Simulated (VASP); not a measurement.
Write the native input for VASP 6.6.1 that does the following.

| Property | Result |
| --- | --- |
| Task | single point |
| Functional | r2SCAN |
| Potentials or basis | VASP PAW PBE potentials, release 64 (Sr_sv, Te) |
| Cutoff | 520 eV |
| k mesh | 6 × 6 × 6 |
| Occupations | gaussian, width 0.01 eV |
| Spin | no spin polarisation |
| Dipole correction | no |
| Further INCAR settings | ALGO = Normal; EDIFF = 1e-06; NBANDS = 15 |

Crystal: SrTe.

```
CELL_PARAMETERS angstrom
-0.13484 3.58999 3.58999
3.58999 -0.13484 3.58999
3.58999 3.58999 -0.13484
ATOMIC_POSITIONS crystal
Sr 0.99517 0.99517 0.99517
Te 0.25483 0.25483 0.25483
```

The cell was built by a generator and needn't be a form met in nature.

The cell isn't the ideal one: shear_111 strain -5.4%.

One way to write it, as run:

POSCAR

```
SrTe
1.0
   -0.1348389112      3.5899928904      3.5899928904
    3.5899928904     -0.1348389112      3.5899928904
    3.5899928904      3.5899928904     -0.1348389112
Sr Te
1 1
Direct
   -0.0048301918     -0.0048301918     -0.0048301918
    0.2548301918      0.2548301918      0.2548301918
```

INCAR.step1

```
  PREC = Accurate
  ENCUT = 520
  ISMEAR = 0
  SIGMA = 0.01
  LREAL = False
  LASPH = True
  NELM = 100
  NBANDS = 15
  GGA = PE
  ALGO = Normal
  EDIFF = 1E-4
  LWAVE = True
  LCHARG = False
```

INCAR.step2

```
  PREC = Accurate
  ENCUT = 520
  EDIFF = 1E-6
  ISMEAR = 0
  SIGMA = 0.01
  LREAL = False
  LASPH = True
  NELM = 100
  ALGO = Normal
  ISIF = 2
  LWAVE = False
  LCHARG = False
  METAGGA = R2SCAN
  LMIXTAU = True
  NBANDS = 15
  ISTART = 1
```

KPOINTS

```
Automatic mesh
0
Gamma
  6 6 6
```

Potentials or basis: VASP PAW PBE potentials, release 64 (Sr_sv, Te).

The run is started by

```sh
$ cat potpaw_PBE.64/Sr_sv/POTCAR potpaw_PBE.64/Te/POTCAR > POTCAR
$ cp INCAR.step1 INCAR
$ mpirun -np 1 vasp_std > vasp.out
$ cp INCAR.step2 INCAR
$ mpirun -np 1 vasp_std > vasp.out
```

Results of the run:

| Item | Value |
| --- | --- |
| Pressure | 1.4 GPa |
| Band gap on the k mesh | 3.27 eV, indirect (least direct gap 3.35 eV) |

Caveat: the PAW data sets were made with another functional, which shifts forces and pressure a little; spin-orbit coupling is left out, which moves the levels of the heavy elements.

Wall time 79 s on 1 thread of Intel(R) Xeon(R) 6975P-C (Granite Rapids) (shared host), peak memory 0.28 GiB.
